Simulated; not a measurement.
CaTl, a known structure type with other elements, at an estimated volume

```yaml
crystal:
  lattice:
    - [3.69102, 0.00000, 0.00000]
    - [0.00000, 3.69102, 0.00000]
    - [0.00000, 0.00000, 3.69102]
  atoms:
    - { symbol: Tl, position: [0.00000, 0.00000, 0.00000] }
    - { symbol: Ca, position: [0.50000, 0.50000, 0.50000] }
```

Level: PBE, no spin polarisation; 420 eV; 9×9×9 Γ-centred mesh; fermi-dirac occupations (width 0.0538 eV); the program, fixed geometry.

Problem. What does the stress say?

Solution. The pressure is 7.8 GPa (compression positive), so with the atoms held at these fractions the cell would first expand.

Problem. Is it stable against the elements?

Solution. -0.34 eV an atom against the elements' usual phases (free molecules for gases, crystals otherwise, with no correction for O₂ or N₂), so it is bound against them; other compounds may still compete. Relaxing would lower it.

Problem. Metal or insulator?

Solution. It is a metal, with about 0.96 states/eV a cell as the mean within 0.25 eV of the Fermi level.

Problem. Give the Bader charges.

Solution. Bader charges in e: Ca +1.22, Tl -1.22. In the mean Ca gives up most and Tl takes most.

Problem. What do density and ELF say about some of the short contacts?

Solution. Tl–Ca at 3.20 Å: least valence density 0.12 e/Å³ and ELF 0.12 there. Tl–Tl at 3.69 Å: least valence density 0.12 e/Å³ and ELF 0.34 there. Ca–Ca at 3.69 Å: least valence density 0.06 e/Å³ and ELF 0.12 there. These are pseudo-fields; inside the PAW spheres they differ from the all-electron ones.

Origin: a known structure type with other elements, at an estimated volume, so it need not be a known compound.

Timing: the run behind this (2 atoms in its input) took 9.4 s (wall time) on one thread (processor not recorded). The program was a development build.
